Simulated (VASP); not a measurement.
RhO2:

```
CELL_PARAMETERS angstrom
0.00000 2.39676 2.39676
2.39676 0.00000 2.39676
2.39676 2.39676 0.00000
ATOMIC_POSITIONS crystal
Rh 0.00000 0.00000 0.00000
O 0.25000 0.25000 0.25000
O 0.75000 0.75000 0.75000
```

The cell comes from a database or a generator and needn't be the stable form of this composition.

| Quantity | Value |
| --- | --- |
| Program | VASP 6.6.1 |
| Task | relaxation of cell and atoms |
| Functional | PBE |
| Potentials or basis | VASP PAW PBE potentials, release 64 (Rh_pv, O) |
| Cutoff | 600 eV |
| k mesh | 7 × 7 × 7 |
| Occupations | fermi-dirac, width 0.05 eV |
| Spin | no spin polarisation |

At the start: pressure 21.4 GPa; volume 9.18 Å³/atom.

How do energy, volume and symmetry change on relaxing?

Over 4 steps the energy falls by 42.6 meV/atom and the volume is 9.86 Å³/atom (+7.5 %); space group Fm-3m (No. 225, to 0.05 Å).

The path:
```tsv
step	energy change (eV)	largest force (eV/Å)	pressure (GPa)	volume (Å³)
1	0.0000	0.0000	21.42	27.54
2	0.0854	0.0000	-19.76	32.72
3	-0.1276	0.0000	-0.43	29.64
4	-0.1277	0.0000	-0.05	29.59
```

Final structure:
```
CELL_PARAMETERS angstrom
0.00000 2.45504 2.45504
2.45504 0.00000 2.45504
2.45504 2.45504 0.00000
ATOMIC_POSITIONS crystal
Rh 0.00000 0.00000 0.00000
O 0.25000 0.25000 0.25000
O 0.75000 0.75000 0.75000
```

Caveat: an odd number of electrons without spin polarisation forces a metal; a magnetic or distorted state may lie lower.

Run time: the PBE cell relaxation behind this (3 atoms in its input) took 20 s of wall time on one MPI rank of Intel Xeon 6975P-C (Granite Rapids). Launch command: `mpirun -np 1 vasp_std > vasp.out`. The host was shared with other jobs, which can slow a run.
